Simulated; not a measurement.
# YbO: strong compression

The task here is to estimate one member of a computed series from the others.

Computed with an electronic-structure code (DFT, PBE, PAW with the program's default frozen-core files, scalar-relativistic, unless a step's input says otherwise).

1 further run of the same task is left out (it didn't finish).

## The starting structure

The structure is cubic, space group Pm-3m (No. 221). Conventional cell: a = 3.279 Å, b = 3.279 Å, c = 3.279 Å, α = 90.00°, β = 90.00°, γ = 90.00°. Around Yb (site symmetry m-3m) lie 8 O at 2.84 Å. Around O (site symmetry m-3m) lie 8 Yb at 2.84 Å.

Coordinates:

```cif
data_structure
_symmetry_space_group_name_H-M 'P 1'
_symmetry_Int_Tables_number 1
_cell_length_a 3.2788
_cell_length_b 3.2788
_cell_length_c 3.2788
_cell_angle_alpha 90.000
_cell_angle_beta 90.000
_cell_angle_gamma 90.000
_cell_volume 35.25
loop_
_atom_site_label
_atom_site_type_symbol
_atom_site_fract_x
_atom_site_fract_y
_atom_site_fract_z
_atom_site_occupancy
Yb1 Yb 0.00000 0.00000 0.00000 1
O1 O 0.50000 0.50000 0.50000 1
```

Whether this phase is the stable one at these pressures isn't tested.

Atoms are numbered in the order of the input: Yb1, O2.

Set-up of the first run:

input.yaml reads:

```yaml
crystal:
  lattice:
    - [3.2787575155, 0.0, 0.0]
    - [0.0, 3.2787575155, 0.0]
    - [0.0, 0.0, 3.2787575155]
  atoms:
    - { symbol: Yb, position: [0.0, 0.0, 0.0] }
    - { symbol: O, position: [0.5, 0.5, 0.5] }
kpoints:
  mp_grid: { grid: [12, 12, 12] }
scf:
  occupations: { method: fermi_dirac, width: 0.08 }
hamiltonian:
  xc: pbe
  pseudopotentials: { kind: paw }
output:
  forces: true
  stress: true
relax:
  f_tol: 0.005
  max_steps: 40
  cell: {}
```

On the command line:

```console
> dft run input.yaml --threads 1 --pin off --max-ram 3072MiB --backend cpu --events-out ev --progress --plain --runs-dir out
```

Steps of the session up to this table: Cell relaxed at zero pressure, PAW; Volume scaled by 1, PAW; Volume scaled by 0.88, PAW; Volume scaled by 0.78, PAW; Volume scaled by 0.68, PAW; Volume scaled by 0.58, PAW; Volume scaled by 0.58, PAW (cutoff 600 eV); Volume scaled by 0.5, PAW; Volume scaled by 0.43, PAW; Volume scaled by 0.43, PAW (cutoff 600 eV).

One table of the session follows, with a row left open; its other results are not shown here.

```
             method  volume over the first  volume (Å³/atom)  pressure (GPa)
                PAW                      1            13.153            0.01
                PAW                   0.88            11.574           19.34
                PAW                   0.78            10.259           49.87
                PAW                   0.68             8.944          106.84
                PAW                   0.58             7.629          219.25
                PAW                    0.5                 ?               ?
                PAW                   0.43             5.656          683.70
PAW (cutoff 600 eV)                   0.58             7.629          219.26
PAW (cutoff 600 eV)                   0.43             5.656          683.18
```

Q: Estimate the row for PAW, 0.5 from the others.

The run gave: volume (Å³/atom): 6.576; pressure (GPa): 394.96. In the column «volume (Å³/atom)» it lies between PAW (cutoff 600 eV), 0.43 (5.656) and PAW, 0.58 (7.629).

Time and hardware: 10 timed runs behind this (inputs of 2 atoms) needed 1.8 to 15 s of wall time each (median 2.2 s), on one thread of Intel Xeon Platinum 8488C (Sapphire Rapids). The hosts were shared, so the times are rough. The program was a development build.
